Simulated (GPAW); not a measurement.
The system is EuN.

```
CELL_PARAMETERS angstrom
0.00000 2.50700 2.50700
2.50700 0.00000 2.50700
2.50700 2.50700 0.00000
ATOMIC_POSITIONS crystal
Eu 0.50000 0.50000 0.50000
N 0.00000 0.00000 0.00000
```

The cell comes from a database or a generator and needn't be the stable form of this composition.

Base run:

- Program: GPAW 26.7.0
- Functional: r2SCAN
- Potentials or basis: GPAW PAW data sets (gpaw-data 1.2.1)
- Cutoff: 600 eV
- Basis: pw
- k mesh: 7 × 7 × 7
- Occupations: gaussian, width 0.05 eV
- Spin: no spin polarisation
- Hubbard terms: Eu f U = 7 eV

Its results: band gap on the k mesh 0.82 eV, direct; pressure -5.6 GPa.

Task: The run is repeated on the same cell with these changes: spin from no spin polarisation to collinear spin, ferromagnetic start; hubbard terms from Eu f U = 7 eV to Eu f U = 1.5 eV. What comes out?

Result: Band gap on the k mesh none (metal or under the smearing width); pressure 1.0 GPa; net moment 6.00 μB per cell; site moments Eu +6.29; N -0.23 μB.

Several settings changed at once, so the effect can't be laid on one alone.

Caveats: the cutoff is short for stress and forces, so pressures can be off by a GPa or more; one-centre terms of the f shell are cut off; the PAW data sets were made with another functional, which shifts forces and pressure a little; spin-orbit coupling is left out, which moves the levels of the heavy elements; an odd mesh through Γ misses points on the zone boundary, where band edges often lie (some runs); a cell with one magnetic atom can't hold antiferromagnetic order, which such compounds often take (some runs).

Cost: of two timed runs behind this (inputs of 2 atoms), the shorter took 71 s of wall time and the longer 78 s, on one thread of Intel Xeon 6975P-C (Granite Rapids) or Intel Xeon Platinum 8375C (Ice Lake). The hosts were shared with other jobs, which can slow a run.
